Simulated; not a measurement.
# Equation of state of cadmium, dhcp

Theory: DFT, PBE, plane waves (420 eV) with PAW, scalar-relativistic.

The cell is scaled uniformly from the relaxed one, with fractional coordinates and shape fixed. Energies are extrapolated to zero smearing, pressures are those at the given smearing. Magnetic state: spin not included.

```
V (Å³/atom)  E − E₀ (meV/atom)  P (GPa)
     20.060               55.4     7.61
     20.972               22.0     4.34
     21.884                4.8     1.86
     22.796                0.0    -0.02
     23.708                4.5    -1.44
     24.620               15.9    -2.49
     25.531               32.5    -3.25
```

Question: Fit a third-order Birch-Murnaghan equation.

Answer: V₀ = 22.77 Å³/atom, B₀ = 41 GPa, B₀′ = 6.1.

Cost: 7 timed runs behind this (PBE equation of state; inputs of 4 atoms) needed 13 to 19 s of wall time each (median 17 s), on one thread (processor not recorded). The program was a development build.
